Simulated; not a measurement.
Is this LaN structure a true minimum?

The cell was found from a structure generator's guess, not taken from experiment.

Level of theory: DFT PBE, scalar-relativistic, plane waves, PAW. Plane waves to 420 eV, a k mesh through Γ of 12×12×8 on the computed 4-atom cell and Gaussian smearing (0.10 eV); no spin polarisation.

The cell below (4 atoms, space group P6/mmm (No. 191)) is relaxed within its symmetry.

```cif
data_structure
_symmetry_space_group_name_H-M 'P 1'
_symmetry_Int_Tables_number 1
_cell_length_a 3.8715
_cell_length_b 3.8715
_cell_length_c 6.9503
_cell_angle_alpha 90.000
_cell_angle_beta 90.000
_cell_angle_gamma 120.000
_cell_volume 90.22
loop_
_atom_site_label
_atom_site_type_symbol
_atom_site_fract_x
_atom_site_fract_y
_atom_site_fract_z
_atom_site_occupancy
La1 La 0.00000 0.00000 0.20137 1
La2 La 0.00000 0.00000 0.79863 1
N1 N 0.33333 0.66667 0.00000 1
N2 N 0.66667 0.33333 0.00000 1
```

For the test a repeat of it with 8 atoms (edges 3.87, 3.87, 13.90 Å) was strained at random (σ = 1.5 % a component), the atoms were moved at random (σ = 0.05 Å), and all was relaxed again on a coarse 6×6×2 mesh (in the run’s order of axes) with 0.20 eV smearing, with no symmetry imposed.

Question: Is the structure stable against such a distortion?

Answer: It doesn't return. The energy falls by 803 meV/atom on that mesh, the volume changes by 2.4 %, and the end has space group C2/c (No. 15) at a loose tolerance. Relaxed again on a 10×10×4 mesh with 0.10 eV smearing, the new structure lies 803 meV/atom below the first (mesh in the axes of the run's cell; the cell below is made exact in the group named). Space group C2/c (No. 15), monoclinic, a = 6.736 Å, b = 4.218 Å, c = 13.418 Å, β = 103.7°. Around La lie 1 N at 2.29 Å and 4 N at 2.57–2.77 Å; N is surrounded by 1 N at 1.38 Å, 1 La at 2.29 Å and 4 La at 2.57–2.77 Å.

```xyz
8
Lattice="3.3681 -2.1088 0.0000 3.3681 2.1088 0.0000 -3.1686 0.0000 13.0386" Properties=species:S:1:pos:R:3 pbc="T T T"
La    3.7994   -1.2545    1.3746
La    2.2151    1.2545    7.8939
La    1.3523   -1.2545    5.1447
La   -0.2320    1.2545   11.6640
N     4.7903    0.5917    0.4420
N     3.2060   -0.5917    6.9613
N    -1.2229   -0.5917   12.5966
N     0.3615    0.5917    6.0773
```

Wall times, where recorded: PBE single point (8 atoms), 2.7 s; PBE cell relaxation (3 runs, 4 to 8 atoms), 18 s to 5.5 min each. They ran on one thread of AMD EPYC 9R45 (Zen 5). Launch command: `dft run input.yaml --threads 1 --pin off --max-ram 2560MiB --backend cpu --events-out ev --progress --plain --runs-dir out`. This isn't a like-for-like benchmark. The hosts were shared, and the program was a development build.
